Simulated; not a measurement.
Computed with an electronic-structure code, DFT PBE, scalar-relativistic, plane waves, PAW. All cells share a 420 eV cutoff and Γ-centred k meshes spaced at most about 0.3 Å⁻¹ (about 0.25 or finer for metals, 2π included). No spin polarisation.

Each guess is relaxed in cell and atoms at zero pressure, on a coarse mesh first where it starts far from rest and then on a converged one. The steps can't lower the symmetry of the start, but it can rise. Energies are static (0 K, no zero-point motion).

Two unrelaxed guesses for Sc4Mo:

A.

```cif
data_structure
_symmetry_space_group_name_H-M 'Pm-3m'
_symmetry_Int_Tables_number 221
_cell_length_a 4.5082
_cell_length_b 4.5082
_cell_length_c 4.5082
_cell_angle_alpha 90.000
_cell_angle_beta 90.000
_cell_angle_gamma 90.000
_cell_volume 91.62
loop_
_atom_site_label
_atom_site_type_symbol
_atom_site_symmetry_multiplicity
_atom_site_Wyckoff_symbol
_atom_site_fract_x
_atom_site_fract_y
_atom_site_fract_z
_atom_site_occupancy
Sc1 Sc 3 d 0.50000 0.00000 0.00000 1
Sc2 Sc 1 b 0.50000 0.50000 0.50000 1
Mo1 Mo 1 a 0.00000 0.00000 0.00000 1
```

B.

```cif
data_structure
_symmetry_space_group_name_H-M 'Im-3m'
_symmetry_Int_Tables_number 229
_cell_length_a 5.8589
_cell_length_b 5.8589
_cell_length_c 5.8589
_cell_angle_alpha 90.000
_cell_angle_beta 90.000
_cell_angle_gamma 90.000
_cell_volume 201.11
loop_
_atom_site_label
_atom_site_type_symbol
_atom_site_symmetry_multiplicity
_atom_site_Wyckoff_symbol
_atom_site_fract_x
_atom_site_fract_y
_atom_site_fract_z
_atom_site_occupancy
Sc1 Sc 8 c 0.25000 0.25000 0.25000 1
Mo1 Mo 2 a 0.00000 0.00000 0.00000 1
```

Question: Where do they end, and which end is lower?

Answer: A ends lower, by 152 meV/atom. A: Pm-3m at 18.3 Å³/atom → Pm-3m at 25.7 Å³/atom; B: Im-3m at 20.1 Å³/atom → Im-3m at 25.7 Å³/atom. Counting all near atoms (those within 1.25 times the shortest distance at each site; a plus sign parts nearer from farther groups; a slash parts the counts of unlike sites), the end of A has Sc 2/12+8, Mo 6 and the end of B has Sc 2+6, Mo 8. End of A. Conventional cell: a = 5.045 Å. Sc on a site of symmetry 4/mmm is surrounded by 2 Mo at 2.52 Å and 12 Sc at 3.57 Å; Sc on a site of symmetry m-3m has 12 Sc at 3.57 Å; Mo has 6 Sc at 2.52 Å. End of B. Conventional cell: a = 6.358 Å. Around Sc lie 2 Mo at 2.75 Å and 6 Sc at 3.18 Å; around Mo lie 8 Sc at 2.75 Å.

Cells without such a test can be saddle points. Shaken at random and relaxed again, the end of A came back. Neither end is the lowest form computed: that has space group P-3m1 (No. 164) and lies 221 meV/atom below the better end. Even the lowest of the cells shown lies +0.41 eV/atom against the elements. Some structure types and database cells were kept out of the candidates from the start, so a known form may be missing.
